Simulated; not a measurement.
Input of a run:

File input:

```
crystal:
  lattice:
    - [3.59576931, 0.0, 0.0]
    - [0.0, 3.59576931, 0.0]
    - [0.0, 0.0, 3.59576931]
  atoms:
    - { symbol: Hf, position: [0.0, 0.0, 0.0] }
    - { symbol: Ge, position: [0.5, 0.5, 0.5] }
hamiltonian:
  xc: { exchange: pbesol, correlation: pbesol, exx: { coeff: 0.25 } }
  pseudopotentials: { kind: paw }
kpoints:
  mp_grid: { grid: [4, 4, 4] }
scf:
  occupations: { method: fermi_dirac, width: 0.05 }
output:
  forces: true
  stress: true
  eigenvalues: true
relax:
  f_tol: 0.01
  max_steps: 40
  cell: { stress_tol: 0.05 }
```

(1) Estimate the relaxed volume.

(2) Predict the space group after relaxing (to 0.05 Å).

(3) Estimate the relaxed cell.

(4) Estimate the band gap on the k mesh.

Answers

(1) 18.48 Å³/atom.

(2) Pm-3m (No. 221).

(3) a = 3.331 Å, b = 3.331 Å, c = 3.331 Å, α = 90.00°, β = 90.00°, γ = 90.00°.

(4) none (metal or under the smearing width).

Caveat: the k mesh is coarse (spacing up to 0.44 Å⁻¹), so the values aren't converged, least of all with exact exchange; the volume moved by over 15 %; the PAW data sets come from PBE, with cores solved anew for the run's functional, which leaves a small shift of forces and pressure.

The PBEsol0 cell relaxation behind this (2 atoms in its input) needed 75 s on one NVIDIA H100 GPU, with 2 threads of AMD EPYC 7R13 (Zen 3). The host was shared, and the program was a development build.
